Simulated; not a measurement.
# Could HfGe exist in this structure?

Plane-wave DFT with scalar-relativistic PAW potentials. The crystal relaxes under PBE to F-43m with a = 6.105 Å, 28.44 Å³/atom. No spin polarisation. The structure is a made-up candidate, not known to be the stable one.

```
Hf Ge
1.0
     0.00000    3.05248    3.05248
     3.05248    0.00000    3.05248
     3.05248    3.05248    0.00000
Hf Ge
1 1
Direct
  0.00000 0.00000 0.00000
  0.25000 0.25000 0.25000
```

Task: Test it against the elements, against displacements at the zone centre and against strain.

Result:
- Energy over the elements: 0.354 eV/atom (PBE, standard states in the same functional, gases uncorrected)
- Optical modes at Γ: all 3 real, at 210 cm⁻¹ (LDA, without the LO-TO term)
- Least eigenvalue of the elastic tensor: -12 GPa (PBEsol)

It fails: it lies above its elements; a homogeneous strain lowers the energy. As a saddle point it would distort to lower symmetry at 0 K, though thermal motion sometimes holds such a structure on average at high temperature. The modes and the tensor belong to cells relaxed at their own level (27.29 Å³/atom for the tensor), not to the cell shown; modes and shear constants soften as a cell grows, so the larger cell shown may fail a test that the smaller one passes.

Spin–orbit coupling is left out, which can shift energies with elements as heavy as these.

Run times: 9 timed runs behind this needed 0.92 s to 5.7 min of wall time each (median 16 s), on 1 to 4 threads (processor not recorded). Among them: PBE cell relaxation (2 atoms), 30 s on one thread; LDA phonon run, 76 s on one thread; PBEsol elastic-constant run (2 atoms), 5.7 min on one thread. The times give a sense of scale, and aren't a controlled comparison. The program was a development build.
